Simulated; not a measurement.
Input and output of a single-point calculation on a 12-atom cell of Sr₃CaF₈ built on the fluorite structure (relaxed group Cmmm) (PBE0). Cell and atoms come from a relaxation with r2SCAN.

Input (YAML):
```yaml
crystal:
  lattice:
    - [4.0283627382, -5.7107862316, 0.0]
    - [4.0283627382, 5.7107862316, 0.0]
    - [0.0, 0.0, 4.0363218133]
  atoms:
    - { symbol: Sr, position: [0.0, 0.5, 0.0] }
    - { symbol: F, position: [0.3807305713, 0.1369832383, 0.5] }
    - { symbol: F, position: [0.1369832383, 0.3807305713, 0.5] }
    - { symbol: Ca, position: [0.5, 0.5, 0.5] }
    - { symbol: F, position: [0.8743796212, 0.1256203788, 0.0] }
    - { symbol: F, position: [0.6183878337, 0.3816121663, 0.0] }
    - { symbol: Sr, position: [0.0, 0.0, 0.5] }
    - { symbol: F, position: [0.3816121663, 0.6183878337, 0.0] }
    - { symbol: F, position: [0.1256203788, 0.8743796212, 0.0] }
    - { symbol: Sr, position: [0.5, 0.0, 0.0] }
    - { symbol: F, position: [0.8630167617, 0.6192694287, 0.5] }
    - { symbol: F, position: [0.6192694287, 0.8630167617, 0.5] }
kpoints:
  mp_grid: { grid: [2, 2, 4] }
  band_path:
    path:
      - [0.0, 0.0, 0.0]
      - [-0.5, 0.5, 0.0]
      - [-0.3743956923, 0.6256043077, 0.0]
      - [0.3743956923, 0.3743956923, 0.0]
      - [0.0, 0.0, 0.5]
      - [0.3743956923, 0.3743956923, 0.5]
      - [-0.3743956923, 0.6256043077, 0.5]
      - [-0.5, 0.5, 0.5]
      - [0.0, 0.5, 0.0]
      - [-0.005208, 0.0, 0.0]
    npoints: 1
hamiltonian:
  xc: pbe0
scf:
  occupations: { method: fixed }
  n_extra_bands: 7
output:
  forces: true
  stress: true
  eigenvalues: true
```

Problem. What wall time did it need on 1 × NVIDIA H100 80GB HBM3 with 2 threads of AMD EPYC 7R13 Processor (Zen 3), with other jobs on the host, and how much host memory at the peak?

Solution. About 28 s, with a peak of 1.9 GiB.

The log, with set-up remarks and timings taken out:
```
Functional definition: PBE0
  parameter a = 0.25
  parameter kappa = 0.804
  parameter beta = 0.06672455060314922
  exchange = (1 - a)*pbe_x(kappa = kappa, mu = beta*pi^2/3) + a*exact_x
  correlation = pbe_c(beta = beta)
Crystal: 12 atoms, lattice volume = 185.712 Å³
Basis set: ecut = 420 eV, 3663 PW (Γ)
Bands: 55, of which v1, the nominal top of the filled ones, is band 48 counted from 1 (47 counted from 0)
Symmetry: 8 space group operations
Space group: Cmmm (ITA 65)
k-points: 9 of 16
[warm-up without exact exchange]
SCF 1 stopped early in 2 iterations: F = -18941.244496 eV  dr2 = 1.75e-4
[exact exchange on]
Exchange kernel: α = 0.2500, full range, Wigner–Seitz truncation, v(0) = 7085.4919 eV·Å³, q-mesh 2×2×4
SCF 2 stopped early in 7 iterations: F = -18949.379539 eV  dr2 = 3.62e-6
hybrid outer 1: dexx = +4.577e-2 eV, tail = 6.53e-5 eV
SCF 3 converged in 6 iterations: F = -18949.380412 eV  dr2 = 1.59e-9
hybrid outer 2: dexx = +2.122e-6 eV, tail = 3.24e-8 eV, Δε = 2.73e-3 eV, ΔF = 1.97e-3 eV/Å
Free energy (F): -18949.380412 eV
Fermi energy:    1.325851 eV
--- Forces (eV/Å), atoms counted from 1 ---
  atom   1  Sr      0.00000      0.00000      0.00000
  atom   2  F     -0.02026    -0.01759      0.00000
  atom   3  F     -0.02026      0.01759      0.00000
  atom   4  Ca      0.00000      0.00000      0.00000
  atom   5  F       0.00000      0.00372      0.00000
  atom   6  F       0.00000    -0.03184      0.00000
  atom   7  Sr      0.00000      0.00000      0.00000
  atom   8  F       0.00000      0.03184      0.00000
  atom   9  F       0.00000    -0.00372      0.00000
  atom  10  Sr      0.00000      0.00000      0.00000
  atom  11  F       0.02026    -0.01759      0.00000
  atom  12  F       0.02026      0.01759      0.00000
--- Stress (GPa, compression-positive) ---
        0.745841       0.000000       0.000000
        0.000000       0.741044       0.000000
        0.000000       0.000000       0.752638
  P = ⅓ Tr σ = 0.7465 GPa (7.465 kbar)
--- Band table (eV; the first three rows and the last of 9) ---
  k-point 0: bands = […, 0.9472, 0.9741, 1.0956, 1.1290, 1.1332, 1.3259, 11.0364, 12.3372, 13.9771, 14.0196, …]
  k-point 1: bands = […, 0.9556, 1.0253, 1.0652, 1.0782, 1.0991, 1.2832, 11.9745, 12.6535, 12.9239, 13.1526, …]
  k-point 2: bands = […, 0.9892, 1.0180, 1.0850, 1.1870, 1.2234, 1.2739, 12.4937, 12.7882, 12.8709, 13.2279, …]
  k-point 8: bands = […, 0.8809, 0.9295, 0.9810, 1.0191, 1.2702, 1.3062, 12.1163, 12.5011, 14.0555, 14.1955, …]
```

The rows of the band table are 0: (0, 0, 0) = Γ, 1: (0, 0, 1/4), 2: (0, 0, -1/2) = Z, 8: (-1/2, -1/2, -1/2) = T.

Levels at the listed points, from bands.tsv (eV from the Fermi energy, bands near the gap, counted from 0):
```tsv
# k_distance	band_43	band_44	band_45	band_46	band_47	band_48	band_49	band_50	band_51
# fermi_ev = 1.325851
# [0, 0, 0] at k_distance = 0.000000
# [-0.5, 0.5, 0] at k_distance = 0.550116
# [-0.3743956923, 0.6256043077, 0] at k_distance = 0.746025
# [0.3743956923, 0.3743956923, 0] at k_distance = 1.419233
# [0, 0, 0.5] at k_distance = 2.392273
# [0.3743956923, 0.3743956923, 0.5] at k_distance = 2.976232
# [-0.3743956923, 0.6256043077, 0.5] at k_distance = 3.649440
# [-0.5, 0.5, 0.5] at k_distance = 3.845350
# [0, 0.5, 0] at k_distance = 4.758314
# [-0.005208, 0, 0] at k_distance = 5.237189
# levels_relative_to = fermi_ev
0.000	-0.352	-0.230	-0.197	-0.193	0.000	9.711	11.011	12.651	12.694
0.550	-0.270	-0.247	-0.174	-0.168	-0.077	11.086	11.486	11.573	11.907
0.746	-0.285	-0.283	-0.217	-0.179	-0.089	11.200	11.313	11.589	11.704
1.419	-0.285	-0.283	-0.217	-0.179	-0.089	11.200	11.313	11.589	11.704
2.392	-0.308	-0.241	-0.139	-0.102	-0.052	11.168	11.462	11.545	11.902
2.976	-0.357	-0.335	-0.268	-0.137	-0.070	10.899	11.263	12.187	12.330
3.649	-0.357	-0.335	-0.268	-0.137	-0.070	10.899	11.263	12.187	12.330
3.845	-0.396	-0.345	-0.307	-0.056	-0.020	10.790	11.175	12.730	12.870
4.758	-0.379	-0.339	-0.308	-0.248	-0.145	10.931	11.080	11.508	11.629
5.237	-0.352	-0.230	-0.197	-0.193	0.000	9.711	11.011	12.651	12.694
```
In order the rows are Γ, Y, C₀, Σ₀, Z, A₀, E₀, T, S, Γ–S (0.01).

With PBE0 the gap is 9.71 eV and direct, at Γ. The mean pressure at these positions is +0.7 GPa, compression counted positive. The stress of a hybrid is loosely converged here. The largest force is 0.03 eV/Å.

The calculation is spin-unpolarised, and the structure need not be a phase that has been made.

The meshes of the hybrids are coarse, so their gaps aren't converged to the digits shown.
